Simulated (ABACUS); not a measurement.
Crystal: PtRh.

```
Rh Pt
1.0
     0.00000    2.58333    2.58333
     2.58333    0.00000    2.58333
     2.58333    2.58333    0.00000
Rh Pt
1 1
Direct
  0.50000 0.50000 0.50000
  0.00000 0.00000 0.00000
```

The cell was built by a generator and needn't be a form met in nature.

Base run:

| Item | Value |
| --- | --- |
| Program | ABACUS 3.10.1 |
| Functional | RPBE |
| Potentials or basis | SG15 ONCV 1.2 PBE |
| Cutoff | 1211 eV |
| Density cutoff | 4844 eV |
| Basis | plane waves |
| k mesh | 9 × 9 × 9 |
| Occupations | fermi-dirac, width 0.05 eV |
| Spin | no spin polarisation |

Its results: band gap on the k mesh none (metal or under the smearing width); pressure 4.4 GPa.

Task: After a change of settings the same cell gave: band gap on the k mesh none (metal or under the smearing width); pressure -6.4 GPa. Which change was it?
A. functional from RPBE to PBEsol
B. functional from RPBE to PBE
C. functional from RPBE to WC
D. functional from RPBE to LDA

Result: C.

WC binds more tightly than RPBE, so the same cell stands under less pressure.

Caveats: the potentials were made for another functional, which shifts forces and pressure.

Wall-clock times with 2 atoms in the input: RPBE single point, 15 s; WC single point, 15 s; PBEsol single point, 16 s; PBE single point, 20 s; LDA single point, 21 s. They ran on 4 MPI ranks of Intel Xeon Platinum 8375C (Ice Lake). Launch command: `OMP_NUM_THREADS=1 mpirun -np 4 abacus > log`. This isn't a like-for-like benchmark. The hosts were shared, so the times are rough.
